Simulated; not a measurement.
The calculation used an electronic-structure code, DFT PBE, scalar-relativistic, plane waves, PAW. All cells share a 420 eV cutoff and Γ-centred k meshes spaced at most about 0.3 Å⁻¹ (about 0.25 or finer for metals, 2π included). Spin is collinear in cells that carry moments; the others ran without spin or lost their moments.

These are static total energies at zero pressure.

Problem. Which of these relaxed structures of ZrNb2F5 is the lowest in energy?
1.
(no moments)
```
Zr Nb F
1.0
     2.30402   -4.88069    0.00000
     2.30402    4.88069    0.00000
     0.00000    0.00000   10.30587
Zr Nb F
2 4 10
Direct
  0.80256 0.19744 0.25000
  0.19744 0.80256 0.75000
  0.18792 0.81208 0.47997
  0.18792 0.81208 0.02003
  0.81208 0.18792 0.52003
  0.81208 0.18792 0.97997
  0.98358 0.01642 0.37851
  0.62783 0.37217 0.37611
  0.98358 0.01642 0.12149
  0.62783 0.37217 0.12389
  0.01642 0.98358 0.62149
  0.37217 0.62783 0.62389
  0.01642 0.98358 0.87851
  0.37217 0.62783 0.87611
  0.74282 0.25718 0.75000
  0.25718 0.74282 0.25000
```

2.
(no moments)
```
Zr Nb F
1.0
    -1.67020    1.67020    8.42767
     1.67020   -1.67020    8.42767
     1.67020    1.67020   -8.42767
Zr Nb F
1 2 5
Direct
  0.50000 0.50000 0.00000
  0.19939 0.19939 0.00000
  0.80061 0.80061 0.00000
  0.60247 0.10247 0.50000
  0.39753 0.89753 0.50000
  0.10247 0.60247 0.50000
  0.89753 0.39753 0.50000
  0.00000 0.00000 0.00000
```

3.
(parallel moments up to 1.6 μB, with smaller opposite ones on Nb)
```
Zr Nb F
1.0
     4.01549    0.00000    0.00000
     0.00000    4.01549    0.00000
     0.00000    0.00000    7.53710
Zr Nb F
1 2 5
Cartesian
  2.0077 2.0077 1.4430
  0.0000 0.0000 3.2181
  2.0077 2.0077 4.6501
  2.0077 0.0000 5.2344
  0.0000 2.0077 5.2344
  2.0077 0.0000 0.8609
  0.0000 2.0077 0.8609
  2.0077 2.0077 6.7870
```

Solution. 2. The next of these, cell 1, lies 116 meV/atom higher. Forms: cell 2 I4/mmm; cell 1 Cmcm; cell 3 P4mm. Counting F atoms around Nb and Zr (those within 1.25 times the shortest such distance or 1.15 times the sum of covalent radii, 1.27 where that leaves under three; the shortest distance is added where it exceeds 1.18 times the sum of covalent radii; a slash parts the counts of unlike sites): cell 2 has Zr 12, Nb 4; cell 1 has Zr 6, Nb 6; cell 3 has Zr 5, Nb 5/8 from 2.8 Å. All come from invented guesses.

In I4/mmm an odd number of electrons in the primitive cell allows no gap without spin; a larger cell or a magnetic state could open one. A magnetic state wasn't ruled out in cells without spin, among them I4/mmm, Cmcm. Another magnetic order may lie lower. Cells relaxed within their symmetry can be saddle points. Some structure types and database cells were kept out of the candidates from the start, so a known form may be missing.
